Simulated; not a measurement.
CdO, DFT, PBE, all-electron LAPW, scalar-relativistic, run on 1 thread of Arm Neoverse V1 on a shared host.

The structure comes from a relaxation in the same program, started in the CsCl type. Whether it is a known phase or the ground state wasn't checked. The listed cell was then made from it by scaling, straining or moving an atom.

Command: `dft run input.yaml --threads 1 --pin off --max-ram 2048MiB --backend cpu --events-out ev --progress --plain --runs-dir out`

```yaml
crystal:
  lattice:
    - [2.9179802537, 0.0, 0.0]
    - [0.0, 2.9179802537, 0.0]
    - [0.0, 0.0, 2.9618592001]
  atoms:
    - { symbol: Cd, position: [0.0, 0.0, 0.0] }
    - { symbol: O, position: [0.5, 0.5, 0.5] }
kpoints:
  mp_grid: { grid: [13, 13, 13] }
scf:
  occupations: { method: fermi_dirac, width: 0.03 }
hamiltonian:
  xc: pbe
  pseudopotentials: { kind: all_electron, lapw: { basis_error: 0.00025 } }
output:
  forces: true
  stress: true
  eigenvalues: true
```

**Question.** How large is the problem that the program sets up?

**Answer.** 196 irreducible k-points, 289 plane waves at Γ, 22 bands.

**Question.** About how long does it take, and how much memory does it use?

**Answer.** 39 s of wall time for 7 SCF iterations, with a peak of 0.68 GiB. Times on shared machines scatter by tens of per cent.

**Question.** And the same cell and mesh by frozen-core PAW, asked for forces, stress, eigenvalues, efg, on the same hardware?

**Answer.** 5 s, peak memory 0.37 GiB.

**Question.** And the same cell and mesh by all-electron PAW (datasets made for this crystal), asked for forces, stress, eigenvalues, efg, on the same hardware?

**Answer.** 18 s, peak memory 0.64 GiB.
